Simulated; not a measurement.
# Ligand exchange: BH(CH3)(OH) + C4H10O → B(CH3)(OH)2 + C4H10

Species: BH(CH3)(OH), singlet; C4H10O (tert-butanol) `CC(C)(C)O`, singlet; B(CH3)(OH)2 (methylboronic acid), singlet; C4H10 (isobutane) `CC(C)C`, singlet. The partners trade H for OH: B–H and C–OH bonds give way to B–OH and C–H.

Shapes, held fixed at every level: PBE0-D4/def2-TZVP. Flexible molecules stand in one conformer, not always the lowest. Programs: an electronic-structure code. Electronic energies: no zero-point or thermal term.

```tsv
level	kind	ΔE (kJ/mol)	less CCSD(T)/CBS estimate	core time (sum over the molecules)
PBE-D4/def2-TZVPP	GGA	-178.9	+2.5	31 s
r2SCAN-D4/def2-TZVPP	meta-GGA	-182.7	-1.3	51 s
B3LYP-D4/def2-TZVPP	global hybrid	-182.7	-1.3	56 s
r2SCAN0-D4/def2-TZVPP	global hybrid	-185.7	-4.3	58 s
wB97M-V/def2-TZVPP	range-separated hybrid	-180.6	+0.8	2 min
CCSD/def2-SVP	coupled cluster or CI	-185.7	-4.3	–
CCSD(T)/CBS estimate	coupled cluster or CI	-181.4	0.0	5.3 min
```

The highest level, CCSD(T)/CBS estimate, gives ΔE = -181.4 kJ/mol; the levels span -185.7 to -178.9. The column of differences is taken from that level and isn't an error. No measured value is set beside it here. The CBS estimate extrapolates MP2 from def2-TZVPP and def2-QZVPP and adds CCSD(T) − MP2 in the triple-zeta set, cores frozen. Core time is wall time times threads, on shared x86 and Arm servers, and rough.

Moving hydroxyl from carbon to boron is strongly exothermic at every level, with the reference at -181.4 kJ/mol. The driving force is the B–O bond: boron is more electropositive than carbon, which strengthens the polar σ bond, and its empty 2p orbital accepts π donation from the oxygen lone pair. The saturated carbon in tert-butanol has no comparable acceptor. Because the hydroxyl already on boron competes for the same orbital, the second one probably gains less π stabilisation than the first.

The levels agree closely relative to the size of the reaction energy, as expected when closed-shell molecules exchange single bonds and much of the correlation error cancels. Agreement doesn't improve steadily from GGA to hybrid, and the CCSD deviation can't be assigned to missing triples alone, since the basis changes too.

The exchange energy doesn't establish a route: on mixing, the hydridic B–H and protic O–H would more typically release dihydrogen and form a B–O–C linkage.

Wall-clock times, where recorded: PBE-D4/def2-TZVPP single point (4 runs, 8 to 15 atoms), 1.3 to 4.4 s each; CCSD(T)/def2-SVP single point (4 runs, 8 to 15 atoms), 2 to 12 s each; r2SCAN-D4/def2-TZVPP single point (4 runs, 8 to 15 atoms), 2 to 7.5 s each; B3LYP-D4/def2-TZVPP single point (4 runs, 8 to 15 atoms), 1.6 to 9 s each; r2SCAN0-D4/def2-TZVPP single point (4 runs, 8 to 15 atoms), 1.9 to 8 s each; wB97M-V/def2-TZVPP single point (4 runs, 8 to 15 atoms), 4.3 to 19 s each; PBE0-D4/def2-TZVP vibrational analysis (3 runs, 8 to 14 atoms), 39 s to 3.3 min each. They ran on 2 to 4 threads of Arm Neoverse V1 or Intel Xeon 6975P-C (where recorded). The times give a sense of scale, and aren't a controlled comparison. Some hosts were shared, and the program was a development build.
